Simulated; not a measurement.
Elements on the sites of an ideal fcc lattice, at a guessed lattice constant:

```yaml
crystal:
  lattice:
    - [-5.74016, 3.82677, 1.91339]
    - [5.74016, 3.82677, -1.91339]
    - [-1.91339, -3.82677, -5.74016]
  atoms:
    - { symbol: Ni, position: [0.30000, 0.10000, 0.40000] }
    - { symbol: Ni, position: [0.40000, 0.80000, 0.20000] }
    - { symbol: Ni, position: [0.00000, 0.00000, 0.00000] }
    - { symbol: Ni, position: [0.85000, 0.95000, 0.30000] }
    - { symbol: Os, position: [0.10000, 0.70000, 0.80000] }
    - { symbol: Os, position: [0.20000, 0.40000, 0.60000] }
    - { symbol: Os, position: [0.25000, 0.75000, 0.50000] }
    - { symbol: Os, position: [0.65000, 0.55000, 0.70000] }
    - { symbol: Os, position: [0.35000, 0.45000, 0.30000] }
    - { symbol: Os, position: [0.75000, 0.25000, 0.50000] }
    - { symbol: Os, position: [0.80000, 0.60000, 0.40000] }
    - { symbol: Os, position: [0.45000, 0.15000, 0.10000] }
    - { symbol: Os, position: [0.50000, 0.50000, 0.00000] }
    - { symbol: Os, position: [0.95000, 0.65000, 0.10000] }
    - { symbol: Pt, position: [0.05000, 0.35000, 0.90000] }
    - { symbol: Pt, position: [0.55000, 0.85000, 0.90000] }
    - { symbol: Pt, position: [0.15000, 0.05000, 0.70000] }
    - { symbol: Pt, position: [0.60000, 0.20000, 0.80000] }
    - { symbol: Pt, position: [0.70000, 0.90000, 0.60000] }
    - { symbol: Pt, position: [0.90000, 0.30000, 0.20000] }
```

Cell and atoms were relaxed without symmetry on coarser meshes and computed once more. Theory: DFT PBE, scalar-relativistic, plane waves, PAW.

Plane waves to 420 eV, a k mesh through Γ of 5×5×5 on the computed 20-atom cell and Gaussian smearing (0.10 eV); no spin polarisation.

The relaxation ran on 2×2×2 (shifted) k points with a smearing of 0.1 eV, from sites shaken by 0.02 Å.

Question: What does the relaxation give?

Answer: A volume of 14.12 Å³/atom and no gap on the mesh. It lies 0.12 eV/atom above the elements' standard states (static lattices, no corrections for gases). The atoms leave their sites by 0.07 Å (root mean square) and 0.11 Å at most, and the cell stretches by up to 0.6 % at fixed volume.

```xyz
20
Lattice="-5.7418 3.8599 1.9403 5.7439 3.8502 -1.9144 -1.9013 -3.8750 -5.7528" Properties=species:S:1:pos:R:3 pbc="T T T"
Ni   -1.8430    0.0200   -1.8587
Ni    1.9238    3.8460   -1.9451
Ni    5.6611    3.8135   -1.9233
Ni   -0.0303    5.7687   -1.8912
Os    1.9412   -0.0269   -5.7590
Os    0.0808    0.0272   -3.8631
Os    1.9443    1.9053   -3.7739
Os   -1.9447    1.9061   -3.7688
Os   -0.0717    1.8984   -1.9475
Os   -3.7418    1.9196   -1.8443
Os   -1.9213    3.8229   -1.9087
Os   -1.8617    1.8673   -0.0473
Os   -0.0771    3.8864    0.0256
Os   -1.8712    5.8277   -0.0714
Pt    0.0032   -1.8768   -5.8050
Pt   -0.0408    1.8559   -5.7804
Pt   -1.8826   -1.9206   -3.8043
Pt   -3.7780    0.0043   -3.7794
Pt    0.0244    3.8459   -3.7552
Pt   -3.8349    3.8238    0.0136
```

The final mesh leaves forces up to 0.32 eV/Å and stresses up to 1.4 GPa: the relaxation ran on a coarser mesh, so the cell's shape, its bonds and its energy belong partly to that mesh.

Spin-orbit coupling is left out, which matters for the bands of heavy elements. Spin polarisation was left out, and a magnetic state may lie lower.

Cost: 2 runs of about 22 core-minutes in all (earlier runs that led there not counted), on Intel Xeon Platinum 8259CL (Skylake/Cascade Lake) (shared hosts).